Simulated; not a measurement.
# Structures of KRh$_{3}$: which is lowest?

Plane-wave DFT with scalar-relativistic PAW potentials, cutoff 420 eV, Γ-centred meshes chosen by cell and gap, Gaussian smearing with energies taken to zero width. Every cell was relaxed (cell and atoms) in a run of its own, within the symmetry of its start. Functional: PBE.

Relaxed structures (starts from databases or built by putting these elements on another compound's sites):
A. Fm-3m, 4 atoms in the computed cell, a = 6.480 Å; sites (symmetry × multiplicity) K m-3m × 4, Rh -43m × 8 + m-3m × 4; start: built
B. Pm-3m, 4 atoms in the computed cell, a = 4.088 Å; sites (symmetry × multiplicity) K m-3m × 1, Rh 4/mm.m × 3; start: built

Question: Rank them by energy. Could pressure change the order?

Answer:
| structure | group | E − E(lowest) (meV/atom) | V (Å³/atom) | gap on mesh (eV) |
| --- | --- | --- | --- | --- |
| A | Fm-3m | 0.0 | 17.00 | 0.00 |
| B | Pm-3m | 1.8 | 17.08 | 0.00 |

A and B are level within the 5 meV/atom that separate runs leave open. The two lowest differ in volume by under 3 %, too little for a first-order estimate of what pressure does to that pair (other pairs aren't weighed here). Other structures may lie lower than all of these, and vibrations aren't counted.

Cost: of two timed runs behind this (PBE cell relaxation; inputs of 4 atoms), the shorter needed 31 s of wall time and the longer 39 s, on one thread of Intel Xeon Platinum 8488C (Sapphire Rapids). Launch command: `dft run input.yaml --threads 1 --pin off --max-ram 2560MiB --backend cpu --events-out ev --progress --plain --runs-dir out`. The hosts were shared with other jobs. The program was a development build.
